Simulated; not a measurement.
Computed with DFT PBE, scalar-relativistic, plane waves, PAW. The screen uses 420 eV, coarse Γ-centred meshes (up to 0.6 Å⁻¹ on the start cell), Gaussian smearing of 0.2 eV, tolerances of 0.08 eV/Å and 0.8 GPa and 16 steps at most, with the symmetry of each start kept. No spin polarisation. Energies are free energies per atom, good to about 0.1 eV/atom between metallic cells, end volumes are rough, and groups of ends are read at 0.1 Å.

Four unrelaxed guesses for LiSc₂AlN₂:

A.

```cif
data_structure
_symmetry_space_group_name_H-M 'P4mm'
_symmetry_Int_Tables_number 99
_cell_length_a 3.4735
_cell_length_b 3.4735
_cell_length_c 6.1248
_cell_angle_alpha 90.000
_cell_angle_beta 90.000
_cell_angle_gamma 90.000
_cell_volume 73.90
loop_
_atom_site_label
_atom_site_type_symbol
_atom_site_symmetry_multiplicity
_atom_site_Wyckoff_symbol
_atom_site_fract_x
_atom_site_fract_y
_atom_site_fract_z
_atom_site_occupancy
Li1 Li 1 a 0.00000 0.00000 0.64139 1
Sc1 Sc 1 a 0.00000 0.00000 0.16199 1
Sc2 Sc 1 b 0.50000 0.50000 0.83048 1
Al1 Al 1 b 0.50000 0.50000 0.37095 1
N1 N 2 c 0.50000 0.00000 0.99759 1
```

B.

```cif
data_structure
_symmetry_space_group_name_H-M 'P-1'
_symmetry_Int_Tables_number 2
_cell_length_a 3.2137
_cell_length_b 4.6563
_cell_length_c 6.3017
_cell_angle_alpha 97.358
_cell_angle_beta 95.723
_cell_angle_gamma 100.176
_cell_volume 91.32
loop_
_atom_site_label
_atom_site_type_symbol
_atom_site_symmetry_multiplicity
_atom_site_Wyckoff_symbol
_atom_site_fract_x
_atom_site_fract_y
_atom_site_fract_z
_atom_site_occupancy
Li1 Li 1 e 0.50000 0.50000 0.00000 1
Sc1 Sc 1 f 0.50000 0.00000 0.50000 1
Sc2 Sc 1 a 0.00000 0.00000 0.00000 1
Al1 Al 1 h 0.50000 0.50000 0.50000 1
N1 N 1 d 0.50000 0.00000 0.00000 1
N2 N 1 c 0.00000 0.50000 0.00000 1
```

C.

```cif
data_structure
_symmetry_space_group_name_H-M 'I4mm'
_symmetry_Int_Tables_number 107
_cell_length_a 4.0418
_cell_length_b 4.0418
_cell_length_c 10.0754
_cell_angle_alpha 90.000
_cell_angle_beta 90.000
_cell_angle_gamma 90.000
_cell_volume 164.60
loop_
_atom_site_label
_atom_site_type_symbol
_atom_site_symmetry_multiplicity
_atom_site_Wyckoff_symbol
_atom_site_fract_x
_atom_site_fract_y
_atom_site_fract_z
_atom_site_occupancy
Li1 Li 2 a 0.50000 0.50000 0.07252 1
Sc1 Sc 4 b 0.00000 0.50000 0.27279 1
Al1 Al 2 a 0.50000 0.50000 0.49531 1
N1 N 2 a 0.00000 0.00000 0.16151 1
N2 N 2 a 0.50000 0.50000 0.33001 1
```

D.

```cif
data_structure
_symmetry_space_group_name_H-M 'Pmm2'
_symmetry_Int_Tables_number 25
_cell_length_a 3.6821
_cell_length_b 3.7369
_cell_length_c 6.4721
_cell_angle_alpha 90.000
_cell_angle_beta 90.000
_cell_angle_gamma 90.000
_cell_volume 89.05
loop_
_atom_site_label
_atom_site_type_symbol
_atom_site_symmetry_multiplicity
_atom_site_Wyckoff_symbol
_atom_site_fract_x
_atom_site_fract_y
_atom_site_fract_z
_atom_site_occupancy
Li1 Li 1 c 0.50000 0.00000 0.66771 1
Sc1 Sc 1 a 0.00000 0.00000 0.99661 1
Sc2 Sc 1 b 0.00000 0.50000 0.50345 1
Al1 Al 1 d 0.50000 0.50000 0.16486 1
N1 N 1 d 0.50000 0.50000 0.82720 1
N2 N 1 c 0.50000 0.00000 0.34017 1
```

Question: Which guess ends lowest, and in what structure?

Answer: C: its symmetry rises from I4mm to I4/mmm. Li has 2 N at 2.13 Å and 8 Sc at 3.01 Å; around Sc lie 4 N at 2.21 Å, 4 Al at 3.01 Å, 4 Li at 3.01 Å and 4 Sc at 3.13 Å; Al is surrounded by 2 N at 1.97 Å and 8 Sc at 3.01 Å; N is surrounded by 1 Al at 1.97 Å, 1 Li at 2.13 Å and 4 Sc at 2.21 Å.

| guess | start group | E start (eV/atom) | end group | E end (eV/atom) | V start (Å³/atom) | V end (Å³/atom) |
| --- | --- | --- | --- | --- | --- | --- |
| A | P4mm | 0.92 | P4mm | 0.40 | 12.3 | 17.0 |
| B | P-1 | 2.51 | P-1 | 1.07 | 15.2 | 14.5 |
| C | I4mm | 0.54 | I4/mmm | 0.00 | 13.7 | 13.3 |
| D | Pmm2 | 0.84 | Pmm2 | 0.54 | 14.8 | 11.9 |

Energies count from the lowest end of the screen. Some candidate types were left out of the draw beforehand, so a known form may be missing.

Cost: 5 of the runs behind this (PBE cell relaxation; inputs of 6 atoms) needed 17 to 53 s of wall time each (median 32 s), on one thread of Intel Xeon Platinum 8488C (Sapphire Rapids). Launch command: `dft run input.yaml --threads 1 --pin off --max-ram 2560MiB --backend cpu --events-out ev --progress --plain --runs-dir out`. The hosts were shared, so the times are rough. The program was a development build.
